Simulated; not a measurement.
All numbers below come from an electronic-structure code, DFT PBE, scalar-relativistic, plane waves, PAW. Settings: cutoff 420 eV, Γ-centred meshes spaced at most about 0.3 Å⁻¹, and about 0.25 Å⁻¹ or finer for metals (2π included), Gaussian smearing. No spin polarisation.

All energies are static (0 K, no zero-point motion).

Compare these two cells of Bi6O, each relaxed at this level.

A.

```xyz
7
Lattice="5.5442 0.0000 0.0000 -2.7721 4.8014 0.0000 0.0000 0.0000 8.0635" Properties=species:S:1:pos:R:3 pbc="T T T"
Bi    0.0000    0.0000    2.2311
Bi    0.0000    0.0000    5.8323
Bi    2.7721    1.6005    0.2656
Bi    0.0000    3.2009    7.7979
Bi    0.0000    3.2009    2.8410
Bi    2.7721    1.6005    5.2225
O     0.0000    0.0000    0.0000
```

B.

```xyz
7
Lattice="3.1220 1.8025 5.7352 -3.1220 1.8025 5.7352 0.0000 -3.6050 5.7352" Properties=species:S:1:pos:R:3 pbc="T T T"
Bi   -1.1415    1.6779   10.0215
Bi   -0.8824   -1.8275   10.0215
Bi    2.0239    0.1496   10.0215
Bi   -2.0239   -0.1496    7.1842
Bi    0.8824    1.8275    7.1842
Bi    1.1415   -1.6779    7.1842
O     0.0000    0.0000    0.0000
```

Question: Which form is favoured at zero pressure, and by what margin per atom?

Answer: B is lower, by 20 meV/atom. A has space group P-3m1 (No. 164), 30.7 Å³/atom and no gap on its mesh; B has space group R-3 (No. 148), 27.7 Å³/atom and no gap. Counting Bi atoms around O (those within 1.25 times the shortest such distance or 1.15 times the sum of covalent radii, 1.27 where that leaves under three; the shortest distance is added where it exceeds 1.18 times the sum of covalent radii), A has O 2 and B has O 6 from 2.7 Å. The denser one is the lower, and pressure would at first widen the difference. Both come from invented guesses.

For metals, differences of a few meV/atom aren't resolved. These runs have no spin–orbit coupling, which can matter for Bi. Cells relaxed within their symmetry can be saddle points.
